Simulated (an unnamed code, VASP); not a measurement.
## Two plane-wave programs on AlCu

INCAR

```
SYSTEM = AlCu
ALGO     = Fast           ! electronic algorithm
EDIFF    = 1E-6           ! SCF threshold, eV
ENCUT    = 520            ! plane-wave cutoff, eV
GGA      = PE             ! functional
ISIF     = 2              ! what is computed and relaxed
ISMEAR   = 0              ! smearing method
LASPH    = .TRUE.         ! aspherical terms in the spheres
LCHARG   = .TRUE.         ! write CHGCAR
LELF     = .TRUE.         ! ELF
LREAL    = .FALSE.        ! projectors in reciprocal space
LVHAR    = .TRUE.       
LWAVE    = .FALSE.        ! write WAVECAR
NBANDS   = 22             ! bands
NELM     = 100            ! most SCF steps
PREC     = Accurate       ! precision mode
SIGMA    = 0.1            ! smearing width, eV
```

KPOINTS

```
k-points
0
G
  6 6 6
  0 0 0
```

The input POSCAR:

```
AlCu
1.0
    0.0000000000      3.1596808900      3.1596808900
    3.1596808900      0.0000000000      3.1596808900
    3.1596808900      3.1596808900      0.0000000000
Al Cu
2 2
Direct
    0.7500000000      0.7500000000      0.7500000000
    0.5000000000      0.5000000000      0.5000000000
    0.0000000000      0.0000000000      0.0000000000
    0.2500000000      0.2500000000      0.2500000000
```

Input for the unnamed code:

```yaml
crystal:
  lattice:
    - [0.0, 3.15968089, 3.15968089]
    - [3.15968089, 0.0, 3.15968089]
    - [3.15968089, 3.15968089, 0.0]
  atoms:
    - { symbol: Al, position: [0.75, 0.75, 0.75] }
    - { symbol: Al, position: [0.5, 0.5, 0.5] }
    - { symbol: Cu, position: [0.0, 0.0, 0.0] }
    - { symbol: Cu, position: [0.25, 0.25, 0.25] }
basis:
  ecutwfc: 420
kpoints:
  mp_grid: { grid: [6, 6, 6] }
hamiltonian:
  xc: pbe
scf:
  occupations: { method: gaussian, width: 0.1 }
  lower_state_search: "off"
output:
  forces: true
  stress: true
  eigenvalues: true
```

Alike in both runs: task single point; functional PBE; k mesh 6 × 6 × 6; occupations gaussian, width 0.1 eV; no spin polarisation.

|  | VASP | unnamed code |
| --- | --- | --- |
| version | VASP 6.6.1 | unnamed code |
| potentials or method | VASP PAW PBE potentials, release 64 (Al, Cu) | scalar-relativistic, plane waves, PAW |
| plane-wave cutoff (eV) | 520 | 420 |
| valence electrons in the cell | 28 | 44 |

The unnamed code gave:

- gap on the k mesh at the Fermi level (eV): none
- pressure (GPa): -9.5

Question: What did VASP give for the same quantities?

Answer: gap on the k mesh at the Fermi level (eV): none; pressure (GPa): -9.6.

A gap of «none» marks a metal or a gap that the smearing closes. The two sets of potentials don't hold the same shells in valence.

Run times:

- unnamed code: 1.1 s of wall time on 1 thread of an Intel Xeon Platinum 8488C (Sapphire Rapids), started by `dft run input.yaml --threads 1 --pin off --max-ram 2560MiB --backend cpu --events-out ev --progress --plain --runs-dir out`.

Each run was timed once on a host shared with other jobs, which can slow it. A time includes anything else that the run computed. The unnamed code was a development build.
